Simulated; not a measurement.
Input

```yaml
crystal:
  lattice:
    - [4.5203795983, 0.0, 0.0]
    - [-2.2601897992, 3.9147635668, 0.0]
    - [0.0, 0.0, 5.0453125063]
  atoms:
    - { symbol: Se, position: [0.2189274302, 1.0, 0.3333333333] }
    - { symbol: Se, position: [1.0, 0.2189274302, 0.6666666667] }
    - { symbol: Se, position: [0.7810725698, 0.7810725698, 0.0] }
hamiltonian:
  xc: pbe0
  pseudopotentials:
    kind: paw
    paw:
      Se: "pseudopotentials/Se.paw"
basis:
  ecutwfc: 420
  fft_grid_basis: typed
kpoints:
  mp_grid: { grid: [4, 4, 3], shift: [0, 0, 0] }
magnetization:
  spin_polarized: false
scf:
  occupations: { method: fermi_dirac, width: 0.1 }
```

Output

```
Engine: dft, aarch64-unknown-linux-gnu
Pseudopotentials: kind: paw
Pseudopotential: Se, paw, valence charge 16, recommended cutoff 420 eV (normal) 
Functional definition: PBE0
  parameter a = 0.25
  parameter kappa = 0.804
  parameter beta = 0.06672455060314922
  exchange = (1 - a)*pbe_x(kappa = kappa, mu = beta*pi^2/3) + a*exact_x
  correlation = pbe_c(beta = beta)
Crystal: 3 atoms, lattice volume = 89.283 Å³
Basis set: ecut = 420 eV, 1787 PW (Γ)
Bands: 29, of which v1, the nominal top of the filled ones, is band 24 counted from 1 (23 counted from 0)
Symmetry: 6 space group operations
Space group: P3121 (ITA 152), of the structure as read, at distance tolerance 4.5e-5 Å
k-points: 9 of 48 (time reversal used)
Non-local potential: Se, projectors of the file, l = 0: 2, l = 1: 2, l = 2: 3, l = 3: 1
PAW form: soft (Blöchl's): semilocal exchange-correlation on the pseudo side does not see the compensation charge
PAW frozen core: Se, regenerated for the run's functional, and the local potential with it (the file was generated under x = pbe(κ = 0.804, μ = 0.2195149727645171), c = pbe(β = 0.06672455060314922))
PAW one-centre angular grid: Se, 590 points (default); XC on 64 Gauss nodes
Initial density: superposition of atomic densities (neutral atoms: chi_scale 0, normalization atom), corrected by the library's trained network
Initial wavefunctions: pseudopotential atomic-orbital guess
Functional: x = pbe(κ = 0.804, μ = 0.2195149727645171), c = pbe(β = 0.06672455060314922), warm-up for x = 0.75 pbe(κ = 0.804, μ = 0.2195149727645171) + 0.25 exact, c = pbe(β = 0.06672455060314922)
SCF iter   1: F=—  HF=-16407.240933 eV  |F-HF|=—  |Δ(HF+E_count)|=         —  Δρ=1.20e-3  dr2=7.85e-4  ethr=1.77e-3  ⟨swp⟩=7.7  Hψ=1022  notcnv=0
SCF iter   2: F=-16407.242277 eV  HF=-16407.241907 eV  |F-HF|=3.70e-4  |Δ(HF+E_count)|=   9.75e-4  Δρ=5.61e-4  dr2=1.09e-4  ethr=1.64e-6  ⟨swp⟩=4.0  Hψ=822  notcnv=0
SCF 1 stopped early in 2 iterations: F = -16407.242277 eV  dr2 = 1.09e-4
Initial density: handed on by an earlier stage of this run
Initial wavefunctions: those handed on with the density
Functional: x = 0.75 pbe(κ = 0.804, μ = 0.2195149727645171) + 0.25 exact, c = pbe(β = 0.06672455060314922)
Frozen-core exchange: fock
SCF iter   1: F=—  HF=-16411.207228 eV  |F-HF|=—  |Δ(HF+E_count)|=         —  Δρ=4.76e-3  dr2=1.14e-2  ethr=2.27e-6  ⟨swp⟩=6.8  Hψ=1113  notcnv=0
SCF iter   2: F=—  HF=-16411.195041 eV  |F-HF|=—  |Δ(HF+E_count)|=   1.22e-2  Δρ=2.08e-3  dr2=2.81e-3  ethr=2.27e-6  ⟨swp⟩=4.0  Hψ=834  notcnv=0
iter 3 solved again at ethr=2.20e-7 eV; its pass at ethr=2.27e-6 eV (dr2=1.06e-4 eV) is discarded
SCF iter   3: F=—  HF=-16411.194407 eV  |F-HF|=—  |Δ(HF+E_count)|=   6.34e-4  Δρ=5.43e-4  dr2=3.96e-3  ethr=2.20e-7  ⟨swp⟩=2.0  Hψ=1051  notcnv=0
SCF iter   4: F=—  HF=-16411.216170 eV  |F-HF|=—  |Δ(HF+E_count)|=   2.18e-2  Δρ=9.45e-4  dr2=6.71e-4  ethr=2.18e-7  ⟨swp⟩=4.0  Hψ=953  notcnv=0
SCF iter   5: F=—  HF=-16411.215966 eV  |F-HF|=—  |Δ(HF+E_count)|=   2.05e-4  Δρ=9.69e-5  dr2=2.20e-4  ethr=2.18e-7  ⟨swp⟩=3.0  Hψ=693  notcnv=0
SCF iter   6: F=—  HF=-16411.216908 eV  |F-HF|=—  |Δ(HF+E_count)|=   9.42e-4  Δρ=2.30e-4  dr2=5.08e-5  ethr=1.88e-8  ⟨swp⟩=4.1  Hψ=878  notcnv=0
SCF iter   7: F=-16411.216950 eV  HF=-16411.216952 eV  |F-HF|=2.30e-6  |Δ(HF+E_count)|=   4.39e-5  Δρ=6.92e-5  dr2=8.83e-6  ethr=1.88e-8  ⟨swp⟩=4.1  Hψ=626  notcnv=0
SCF 2 stopped early in 7 iterations: F = -16411.216950 eV  dr2 = 8.83e-6
hybrid outer 1: dexx = +2.871e-2 eV, tail = 4.40e-4 eV
Frozen-core exchange: fock
SCF iter   1: F=—  HF=-16411.217622 eV  |F-HF|=—  |Δ(HF+E_count)|=         —  Δρ=5.26e-5  dr2=1.50e-6  ethr=4.58e-6  ⟨swp⟩=2.8  Hψ=529  notcnv=0
SCF iter   2: F=—  HF=-16411.217628 eV  |F-HF|=—  |Δ(HF+E_count)|=   5.87e-6  Δρ=2.73e-5  dr2=7.38e-7  ethr=2.31e-9  ⟨swp⟩=4.0  Hψ=949  notcnv=0
iter 3 solved again at ethr=2.14e-11 eV; its pass at ethr=7.16e-10 eV (dr2=1.03e-8 eV) is discarded
SCF iter   3: F=—  HF=-16411.217628 eV  |F-HF|=—  |Δ(HF+E_count)|=   2.73e-7  Δρ=5.02e-6  dr2=4.26e-7  ethr=2.14e-11  ⟨swp⟩=3.0  Hψ=1228  notcnv=0  defer=10
SCF iter   4: F=-16411.217630 eV  HF=-16411.217630 eV  |F-HF|=2.22e-8  |Δ(HF+E_count)|=   1.61e-6  Δρ=7.53e-6  dr2=4.16e-8  ethr=2.08e-11  ⟨swp⟩=5.1  Hψ=996  notcnv=0
SCF 3 converged in 4 iterations: F = -16411.217630 eV  dr2 = 4.16e-8
hybrid outer 2: dexx = +2.270e-6 eV, tail = 2.31e-7 eV, Δε = 4.21e-3 eV (about 2.77e-4 eV left of the loop's levels)
hybrid SCF converged: 2 outer / 11 inner (+2 warm-up), last move |dexx| = 2.27e-6 eV, tail = 2.31e-7 eV
Stability not checked: this state was not tested for a lower state beside it, because the functional holds exact exchange (a hybrid, or Hartree-Fock), whose exchange loop this test does not read (fock_operator; see scf.lower_state_search)
Free energy (F): -16411.217630 eV
Frozen-core exchange: fock
Harris-Foulkes:  -16411.217630 eV  (|F-HF|=2.22e-8)
Internal energy: -16411.217630 eV  (E = F + TS)
E sigma→0 (E₀):  -16411.217630 eV
Entropy (-TS):   -0.000000 eV (-0.000 meV/atom)
Fermi energy:    6.174701 eV
--- Per-component energies (eV) ---
  E_band       = -1442.113905
  E_kinetic    = 347.180388
  E_local      = -8051.299001  (includes V_loc(G=0)·N_el)
  E_nonlocal   = -1783.880228
  E_hartree    = 3924.051209
  E_xc         = -238.216270
  E_vxc        = -224.198881  (∫ρ·V_xc dr)
  E_exx        = -223.879818  (= α·E_x^exact, valence–valence)
  E_paw        = -5582.850510  (= ΣΔE_a)
  E_vpaw       = 869.745588  (= ΣTr[D̂ρ^β])
  E_aug_tail   = -0.001791  (compensation charges beyond the density's cutoff)
  E_ewald      = -4799.034875
  E_core_change = -3.286733  (= ΣΔE_core)
  E_smearing   = -0.000000  (= −TS)
  E_closure    = 0.000000  (closes the sum)
  Σ components = -16411.217630   (vs F -16411.217630, Δ=0.00e0)
--- Band table (eV; the first three rows and the last of 9) ---
  k-point 0: bands = ["-47.1643", "-47.1643", "-47.1287", "-47.1234", "-47.1234", "-47.0810", "-46.9241", "-46.9188", "-46.9188", "-46.8677", "-46.8677", "-46.8641", "-46.8318", "-46.8081", "-46.8081", "-12.0322", "-7.7707", "-7.7707", "0.8797", "0.8797", "1.1327", "2.6587", "2.6587", "4.3436", "8.3687", "8.3687"]
  k-point 1: bands = ["-47.1800", "-47.1432", "-47.1315", "-47.1288", "-47.1111", "-47.0913", "-46.9236", "-46.9218", "-46.9160", "-46.8694", "-46.8658", "-46.8645", "-46.8270", "-46.8170", "-46.8034", "-11.4887", "-9.9481", "-5.8462", "0.0349", "1.2609", "1.3174", "2.9849", "3.4062", "3.6840", "7.7700", "7.8144"]
  k-point 2: bands = ["-47.1643", "-47.1642", "-47.1286", "-47.1235", "-47.1235", "-47.0810", "-46.9242", "-46.9187", "-46.9187", "-46.8678", "-46.8677", "-46.8640", "-46.8323", "-46.8081", "-46.8078", "-11.8429", "-7.9618", "-7.7589", "-0.0270", "0.4179", "1.2535", "2.6401", "3.0745", "4.0018", "8.3524", "8.4501"]
  k-point 8: bands = ["-47.1799", "-47.1430", "-47.1315", "-47.1288", "-47.1111", "-47.0913", "-46.9237", "-46.9218", "-46.9159", "-46.8695", "-46.8657", "-46.8643", "-46.8278", "-46.8173", "-46.8026", "-11.1236", "-9.7464", "-6.6177", "-0.7211", "-0.2722", "0.7773", "2.9360", "3.7331", "4.5266", "7.9627", "9.0806"]
  guard bands above this table: 3 of the run's 29 bands. The solve was not asked for them (output.publish_guard_bands: true or output.eigenvalues: true publishes all)
```

Cost: the run behind this (3 atoms in its input) took 13 s of wall time on 4 threads (processor not recorded). The program was a development build.
